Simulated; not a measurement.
Computed with DFT PBE, scalar-relativistic, plane waves, PAW. Settings: cutoff 420 eV, Γ-centred meshes spaced at most about 0.3 Å⁻¹, and about 0.25 Å⁻¹ or finer for metals (2π included), Gaussian smearing. No spin polarisation.

Temperature and zero-point effects are left out.

Two forms of MgBe2SeS2 were relaxed alike.

A.

```
CELL_PARAMETERS angstrom
4.31477 0.00000 0.00000
0.00000 4.31477 0.00000
0.00000 0.00000 5.71559
ATOMIC_POSITIONS crystal
Mg 0.00000 0.00000 0.50000
Be 0.00000 0.50000 0.00000
Be 0.50000 0.00000 0.00000
Se 0.00000 0.00000 0.00000
S 0.50000 0.50000 0.24424
S 0.50000 0.50000 0.75577
```

B.

```
CELL_PARAMETERS angstrom
5.30145 0.00000 0.00000
0.00000 5.30145 0.00000
0.00000 0.00000 6.09159
ATOMIC_POSITIONS crystal
Mg 0.00000 0.00000 0.50000
Be 0.50000 0.50000 0.16514
Be 0.50000 0.50000 0.83486
Se 0.50000 0.50000 0.50000
S 0.00000 0.50000 0.50000
S 0.50000 0.00000 0.50000
```

Question: Which would you expect to be lower, and how large is the difference?

Answer: A is lower, by 0.35 eV/atom. A has space group P4/mmm (No. 123), 17.7 Å³/atom and no gap on its mesh; B has space group P4/mmm (No. 123), 28.5 Å³/atom and no gap. Counting S or Se atoms around Be and Mg (for each partner element, those within 1.25 times its shortest distance or 1.15 times the sum of covalent radii, where it is the nearest in units of that sum or under 1.3; a plus sign parts groups by distance over the sum of covalent radii), A has Mg 2, Be 2+4 and B has Mg 4, Be 1. The denser one is the lower, and pressure would at first widen the difference. In A, Mg is surrounded by 2 Se at 2.86 Å and 8 S at 3.38 Å; around Be lie 2 Se at 2.16 Å and 4 S at 2.57 Å; around Se lie 4 Be at 2.16 Å, 2 Mg at 2.86 Å and 8 S at 3.36 Å; S is surrounded by 4 Be at 2.57 Å, 2 S at 2.79–2.92 Å, 4 Se at 3.36 Å and 4 Mg at 3.38 Å. In B, around Mg lie 4 S at 2.65 Å; around Be lie 1 Be at 2.01 Å and 1 Se at 2.04 Å; Se has 2 Be at 2.04 Å and 4 S at 2.65 Å; S is surrounded by 2 Mg at 2.65 Å and 2 Se at 2.65 Å. Both come from invented guesses. The lowest form computed isn't among them: it has space group P-4m2 (No. 115), 22.5 Å³/atom and lies 0.50 eV/atom below the best shown.

The zero gap of P4/mmm at 17.7 Å³/atom may come from the functional, which often closes small gaps. Cells relaxed within their symmetry can be saddle points. Some structure types and database cells were kept out of the candidates from the start, so a known form may be missing.
